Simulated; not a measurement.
Settings compared: LuAs$_{2}$ClO$_{4}$

The input file (plane waves):

```yaml
crystal:
  lattice:
    - [3.75174907, -0.02589572, -0.05506945]
    - [-0.02589572, 3.69680852, -0.04307629]
    - [-0.12756117, -0.09978122, 8.48167555]
  atoms:
    - { symbol: Cl, position: [0.981754, 0.985502, 0.494827] }
    - { symbol: Lu, position: [0.993989, 0.002681, 0.99296] }
    - { symbol: O, position: [0.4972, 0.996691, 0.849648] }
    - { symbol: O, position: [0.005375, 0.520978, 0.849831] }
    - { symbol: O, position: [0.501303, 0.012681, 0.152674] }
    - { symbol: O, position: [0.994836, 0.500448, 0.149029] }
    - { symbol: As, position: [0.494431, 0.496336, 0.716474] }
    - { symbol: As, position: [0.507349, 0.490974, 0.279962] }
kpoints:
  mp_grid: { grid: [5, 5, 2], shift: [0.0, 0.5, 0.0] }
magnetization:
  spin_polarized: false
scf:
  occupations: { method: fermi_dirac, width: 0.0855 }
hamiltonian:
  pseudopotentials: { kind: paw }
  xc: r2scan
basis:
  ecutwfc: 500
output:
  forces: true
  stress: true
  eigenvalues: true
```

The command:

```bash
dft run input.yaml --threads 1 --pin off --max-ram 2560MiB --backend cpu --events-out ev --progress --plain --runs-dir out
```

Origin of the cell: a known structure type with other elements, at an estimated volume, so it need not be a known compound.

Output of this run (shortened):

```
Pseudopotentials: kind: paw
Pseudopotential: Cl, paw, valence charge 7, recommended cutoff 500 eV (meta_gga), Cl.paw
Pseudopotential: Lu, paw, valence charge 25, recommended cutoff 500 eV (meta_gga), Lu.paw
Pseudopotential: O, paw, valence charge 6, recommended cutoff 500 eV (meta_gga), O.paw
Pseudopotential: As, paw, valence charge 15, recommended cutoff 500 eV (meta_gga), As.paw
Functional definition: r2SCAN
  exchange = r2scan_x(k0 = k0, k1 = k1, a1 = a1)
  correlation = r2scan_c
Crystal: 8 atoms, lattice volume = 117.589 Å³
Basis set: ecut = 500 eV, 2983 PW (Γ), exchange–correlation on 120×108×256 points (64 copies of the dense FFT grid, shifted against one another)
Bands: 52, of which v1, the nominal top of the filled ones, is band 43 counted from 1 (42 counted from 0)
[… 15 lines left out …]
Initial density: superposition of atomic densities (neutral atoms: chi_scale 0, normalization atom), corrected by the library's trained network
Functional: x = r2scan, c = r2scan; τ floored in thin density (d = 2e-4 eV/Å³)
SCF iter   1: F=—  HF=-27833.987145 eV  Δρ=9.33e-3  dr2=8.83e-2  dr2_τ=2.30e-1  defer=2
SCF iter   2: F=—  HF=-27834.096815 eV  Δρ=5.63e-3  dr2=2.74e-2  dr2_τ=4.69e-3  defer=64
SCF iter   3: F=—  HF=-27834.082373 eV  Δρ=3.70e-3  dr2=1.27e-2  dr2_τ=5.82e-4  defer=38
SCF iter   4: F=—  HF=-27834.081128 eV  Δρ=8.44e-4  dr2=1.12e-3  dr2_τ=1.06e-4  defer=38
SCF iter   5: F=—  HF=-27834.081026 eV  Δρ=3.32e-4  dr2=1.57e-4  dr2_τ=1.10e-5  defer=19
SCF iter   6: F=—  HF=-27834.081035 eV  Δρ=1.72e-4  dr2=4.09e-5  dr2_τ=2.79e-6  defer=19
SCF iter   7: F=—  HF=-27834.081029 eV  Δρ=4.34e-5  dr2=2.36e-6  dr2_τ=1.37e-7  defer=19
SCF iter   8: F=—  HF=-27834.081029 eV  Δρ=2.25e-5  dr2=6.32e-7  dr2_τ=5.77e-8  defer=19
SCF iter   9: F=—  HF=-27834.081029 eV  Δρ=1.12e-5  dr2=1.31e-7  dr2_τ=1.75e-8  defer=19
SCF iter  10: F=-27834.081029 eV  HF=-27834.081029 eV  Δρ=2.71e-6  dr2=8.02e-9  dr2_τ=7.97e-10
SCF 1 converged in 10 iterations: F = -27834.081029 eV  dr2 = 8.02e-9
SCF converged after 10 iterations
Free energy (F): -27834.081029 eV
Harris-Foulkes:  -27834.081029 eV  (|F-HF|=1.83e-9)
Internal energy: -27834.080383 eV  (E = F + TS)
E sigma→0 (E₀):  -27834.080706 eV
Entropy (-TS):   -0.000646 eV (-0.081 meV/atom)
Fermi energy:    8.971743 eV
--- Per-component energies (eV) ---
  E_band       = -604.627860
  E_kinetic    = 1479.254957
  E_local      = -14602.031963  (includes V_loc(G=0)·N_el)
  E_nonlocal   = -549.925795
  E_hartree    = 6680.245459
  E_xc         = -757.562698
  E_vxc        = -1014.918550  (∫ρ·V_xc dr)
  E_paw        = -12382.917683  (= ΣΔE_a)
  E_vpaw       = 663.309022  (= ΣTr[D̂ρ^β])
  E_aug_tail   = 0.003995  (compensation charges beyond the density's cutoff)
  E_vtau       = 59.192706  (kinetic-family band-sum trace: ∫τ·v_τ [+ j·A + Jᵃ·Aᵃ] dr)
  E_ewald      = -7698.645192
  E_core_change = -2.501463  (= ΣΔE_core)
  E_smearing   = -0.000646  (= −TS)
  Σ components = -27834.081029   (vs F -27834.081029, Δ=0.00e0)
--- Forces (eV/Å), atoms counted from 1 ---
  atom   1  Cl     0.067510     0.133421     0.318434
[… 2 lines left out …]
  atom   4  O     -0.093669    -1.449768    -2.966293
  atom   5  O     -0.056309     0.356960     1.872000
  atom   6  O     -0.113459     0.449296     2.238105
  atom   7  As    -0.094411     0.280779     3.108732
  atom   8  As     0.190925    -0.541285    -3.338197
  max |Σ_I F_I| component: 5.97e-5 eV/Å
--- Stress (GPa, compression-positive) ---
      -10.305434       1.658839       1.602146
        1.658839      -8.260491       1.644566
        1.602146       1.644565      -5.161780
  P = ⅓ Tr σ = -7.9092 GPa (-79.092 kbar)
```

The same input was run again with these changes:

1. `basis.ecutwfc` 500 → "300 eV"
2. `kpoints.mp_grid.grid` [5, 5, 2] → [2, 2, 1]
3. `hamiltonian.xc` r2scan → pbe
4. `scf.initial_density.chi_scale` default → 0.3

```csv
run,end,SCF iterations,P (GPa),max force component (eV/Å),moment (μB),ΔE(σ→0) (meV/atom)
base,converged,10,-7.91,3.338,–,0
1,converged,10,-8.75,3.428,–,235.59
2,converged,10,-8.18,3.340,–,-17.70
3,converged,10,-3.99,2.838,–,–
4,converged,14,-7.91,3.338,–,0.00
```

Energies are compared only where functional, datasets, charge and starting cell are the same.

Not properties of the system: run 1 (too coarse or loose: `basis.ecutwfc` = "300 eV"), run 2 (too coarse or loose: `kpoints.mp_grid.grid` = [2, 2, 1]).

Caveats of the base run: no spin-orbit coupling, though heavy elements are present.

Run 1: the cutoff lies below the datasets' advice.

Time of the base run: 16 s on 1 thread of AMD EPYC 9R45 96-Core Processor (Zen 5), on a shared host, peak memory 0.76 GiB, from the program's own first density.
